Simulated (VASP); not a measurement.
# Settings for Be: relaxation of the cell

Be, Im-3m (no. 229), 1 atom in the cell. SCAN; PAW potentials Be (PBE set). VASP 6.6.1. The cell is changed on purpose: volume scaled by 0.95.

Wanted: cell volume within 1 %; lattice lengths within 0.4 %; shortest distances from each atom, periodic images included within 0.02 Å.

What the run is for: cell.

The series start from Plane-wave cutoff (eV): 380; Smearing width (eV): 0.1; k-point mesh: 17 × 17 × 17; Relaxation passes: 2; Ionic threshold (EDIFFG): -0.005; Precision mode (PREC): Accurate; Relaxation algorithm: IBRION=2 POTIM=0.5; Electronic threshold (eV): 1e-6. Each series keeps the choices made before it, and each single choice may use up half of a tolerance. Times cover all steps of a run.

## Plane-wave cutoff (eV)

| Plane-wave cutoff (eV) | Cell volume (Å³) | Lattice lengths, largest deviation against the largest value | Shortest distances from each atom, periodic images included, largest deviation (Å) |
|---|---|---|---|
| 250 | 7.795 | 0.025 % | 0.001 |
| 290 | 7.804 | 0.014 % | 0.000 |
| 320 | 7.803 | 0.012 % | 0.000 |
| 380 | 7.799 | 0.0056 % | 0.000 |
| 440 | 7.799 | 0.0051 % | 0.000 |
| 520 | 7.801 | 0.0046 % | 0.000 |
| 650 (reference) | 7.8 | 0 % | 0.000 |

Chosen: 250, the loosest value from which every tighter one stays within half of the tolerance.

## Smearing width (eV)

| Smearing width (eV) | Cell volume (Å³) | Lattice lengths, largest deviation against the largest value | Shortest distances from each atom, periodic images included, largest deviation (Å) | Time (s) |
|---|---|---|---|---|
| 0.4 | 7.787 | 0.034 % | 0.001 | 62 |
| 0.3 | 7.788 | 0.031 % | 0.001 | 61 |
| 0.2 | 7.791 | 0.014 % | 0.000 | 73 |
| 0.15 | 7.794 | 0.0032 % | 0.000 | 76 |
| 0.1 | 7.795 | 0.00092 % | 0.000 | 81 |
| 0.05 (reference) | 7.795 | 0 % | 0.000 | 79 |

Chosen: 0.4.

These runs use the 17 × 17 × 17 mesh, and narrower widths need denser meshes.

## k-point mesh

| k-point mesh | Cell volume (Å³) | Lattice lengths, largest deviation against the largest value | Shortest distances from each atom, periodic images included, largest deviation (Å) |
|---|---|---|---|
| 7 × 7 × 7 | 7.894 | 0.5 % | 0.011 |
| 9 × 9 × 9 | 7.777 | 0.0032 % | 0.000 |
| 11 × 11 × 11 | 7.791 | 0.058 % | 0.001 |
| 13 × 13 × 13 | 7.782 | 0.018 % | 0.000 |
| 17 × 17 × 17 | 7.787 | 0.039 % | 0.001 |
| 21 × 21 × 21 (reference) | 7.778 | 0 % | 0.000 |

Chosen: 9 × 9 × 9.

## Relaxation passes

| Relaxation passes | Cell volume (Å³) | Lattice lengths, largest deviation against the largest value | Shortest distances from each atom, periodic images included, largest deviation (Å) |
|---|---|---|---|
| 1 | 7.777 | 0 % | 0.000 |
| 2 | 7.777 | 0 % | 0.000 |
| 3 (reference) | 7.777 | 0 % | 0.000 |

Chosen: 1.

## Ionic threshold (EDIFFG)

| Ionic threshold (EDIFFG) | Cell volume (Å³) | Lattice lengths, largest deviation against the largest value | Shortest distances from each atom, periodic images included, largest deviation (Å) | Time (s) |
|---|---|---|---|---|
| -0.05 | 7.745 | 0.14 % | 0.003 | 16 |
| -0.02 | 7.777 | 0 % | 0.000 | 18 |
| -0.01 | 7.777 | 0 % | 0.000 | 18 |
| -0.005 | 7.777 | 0 % | 0.000 | 19 |
| -0.002 (reference) | 7.777 | 0 % | 0.000 | 18 |

Chosen: -0.05.

## Precision mode (PREC)

| Precision mode (PREC) | Cell volume (Å³) | Lattice lengths, largest deviation against the largest value | Shortest distances from each atom, periodic images included, largest deviation (Å) | Time (s) |
|---|---|---|---|---|
| Normal | 7.748 | 0.011 % | 0.000 | 11 |
| Accurate (reference) | 7.745 | 0 % | 0.000 | 16 |

Chosen: Normal.

## Relaxation algorithm

| Relaxation algorithm | Cell volume (Å³) | Lattice lengths, largest deviation against the largest value | Shortest distances from each atom, periodic images included, largest deviation (Å) | Time (s) |
|---|---|---|---|---|
| IBRION=2 POTIM=0.5 | 7.748 | 0 % | 0.000 | 11 |
| IBRION=2 POTIM=0.2 | 7.784 | 0.16 % | 0.003 | 19 |
| IBRION=1 POTIM=0.5 | 7.748 | 0 % | 0.000 | 11 |
| IBRION=1 POTIM=0.2 | 7.778 | 0.13 % | 0.003 | 13 |

Chosen: IBRION=2 POTIM=0.5; no other choice that stays within half of the tolerance saves 30 % of the time.

## Electronic threshold (eV)

| Electronic threshold (eV) | Cell volume (Å³) | Lattice lengths, largest deviation against the largest value | Shortest distances from each atom, periodic images included, largest deviation (Å) |
|---|---|---|---|
| 0.0001 | 7.751 | 0.011 % | 0.000 |
| 1e-5 | 7.748 | 0.0014 % | 0.000 |
| 1e-6 | 7.748 | 0.0014 % | 0.000 |
| 1e-7 (reference) | 7.748 | 0 % | 0.000 |

Chosen: 0.0001.

## All choices together

| Input | Cell volume (Å³) | Lattice lengths, largest deviation against the largest value | Shortest distances from each atom, periodic images included, largest deviation (Å) |
|---|---|---|---|
| the program's defaults (naive) | 7.795 | 0.0051 % | 0.000 |
| chosen settings | 7.751 | 0.18 % | 0.004 |
| reference settings throughout | 7.794 | 0 % | 0.000 |

The tolerance is met.

Values of the reference run: Lattice lengths: 2.163, 2.163, 2.163 Å; Shortest distances from each atom, periodic images included: 2.163, 2.163, 2.163, 2.163 Å.

## The input

INCAR.step1:
```
SYSTEM = Be
METAGGA = SCAN ; ISMEAR = 1
SIGMA = 0.4 ; LWAVE = .FALSE.
LCHARG = .FALSE. ; NSW = 80
PREC = Normal ; LASPH = .TRUE.
LREAL = .FALSE. ; ALGO = Normal
EDIFF = 1E-4 ; NELM = 120
GGA_COMPAT = .FALSE. ; IBRION = 2
ISIF = 3 ; EDIFFG = -0.05
NELMIN = 4 ; ENCUT = 250
LMIXTAU = .TRUE. ; POTIM = 0.5
```

INCAR.step2, as INCAR.step1 but for:
```
- NSW = 80
- IBRION = 2
- ISIF = 3
- EDIFFG = -0.05
- NELMIN = 4
- POTIM = 0.5
+ ISIF = 2
```

KPOINTS:
```
Automatic mesh
0
Gamma
  9 9 9
  0 0 0
```

POSCAR.step1:
```
Be
1.0
   -1.2318775092      1.2318775092      1.2318775092
    1.2318775092     -1.2318775092      1.2318775092
    1.2318775092      1.2318775092     -1.2318775092
Be
1
Direct
    0.0000000000      0.0000000000      0.0000000000
```

Commands (each step's output is kept before the next begins):
```
cat potpaw_PBE.64/Be/POTCAR > POTCAR
cp INCAR.step1 INCAR
cp POSCAR.step1 POSCAR
mpirun -np 1 vasp_std > vasp.out
cp CONTCAR POSCAR
cp INCAR.step2 INCAR
mpirun -np 1 vasp_std > vasp.out
```

The naive input happens to agree within the tolerance here, in 6.6 s.

The chosen input took VASP 6.6.1 7.8 s on 1 core (AMD EPYC 7R43 (Zen 3)), a shared host.
